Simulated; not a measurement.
Theory: DFT PBE, scalar-relativistic, plane waves, PAW. All cells share a 420 eV cutoff and Γ-centred k meshes spaced at most about 0.3 Å⁻¹ (about 0.25 or finer for metals, 2π included). No spin polarisation.

These are static total energies at zero pressure.

Compare these two cells of Zn2PtO3, each relaxed at this level.

A.

```cif
data_structure
_symmetry_space_group_name_H-M 'P3m1'
_symmetry_Int_Tables_number 156
_cell_length_a 3.3365
_cell_length_b 3.3365
_cell_length_c 9.8779
_cell_angle_alpha 90.000
_cell_angle_beta 90.000
_cell_angle_gamma 120.000
_cell_volume 95.23
loop_
_atom_site_label
_atom_site_type_symbol
_atom_site_symmetry_multiplicity
_atom_site_Wyckoff_symbol
_atom_site_fract_x
_atom_site_fract_y
_atom_site_fract_z
_atom_site_occupancy
Zn1 Zn 1 a 0.00000 0.00000 0.76165 1
Zn2 Zn 1 c 0.66667 0.33333 0.00088 1
Pt1 Pt 1 b 0.33333 0.66667 0.46680 1
O1 O 1 a 0.00000 0.00000 0.00394 1
O2 O 1 c 0.66667 0.33333 0.76024 1
O3 O 1 a 0.00000 0.00000 0.40510 1
```

B.

```cif
data_structure
_symmetry_space_group_name_H-M 'Cm'
_symmetry_Int_Tables_number 8
_cell_length_a 10.2001
_cell_length_b 4.0321
_cell_length_c 3.5587
_cell_angle_alpha 90.000
_cell_angle_beta 91.902
_cell_angle_gamma 90.000
_cell_volume 146.28
loop_
_atom_site_label
_atom_site_type_symbol
_atom_site_symmetry_multiplicity
_atom_site_Wyckoff_symbol
_atom_site_fract_x
_atom_site_fract_y
_atom_site_fract_z
_atom_site_occupancy
Zn1 Zn 2 a 0.36795 0.50000 0.97919 1
Zn2 Zn 2 a 0.21706 0.00000 0.57593 1
Pt1 Pt 2 a 0.06976 0.50000 0.15665 1
O1 O 2 a 0.38101 0.00000 0.93740 1
O2 O 2 a 0.25418 0.50000 0.43180 1
O3 O 2 a 0.08523 0.00000 0.04403 1
```

Question: Which form is favoured at zero pressure, and by what margin per atom?

Answer: B is lower, by 89 meV/atom. A has space group P3m1 (No. 156), 15.9 Å³/atom and no gap on its mesh; B has space group Cm (No. 8), 12.2 Å³/atom and a gap of 0.51 eV. Counting O atoms around Pt and Zn (those within 1.25 times the shortest such distance or 1.15 times the sum of covalent radii; a plus sign parts nearer from farther groups; a slash parts the counts of unlike sites), A has Zn 3+1, Pt 3 and B has Zn 3+2/5, Pt 4. Both come from invented guesses.

No dispersion correction is applied, so the spacing and binding between layers, chains or molecules are poorly described (P3m1), and this can change margins and order among such cells. Spin–orbit coupling, which can matter for Pt, is left out. Kohn–Sham gaps at this level usually fall short of measured ones. Cells relaxed within their symmetry can be saddle points.
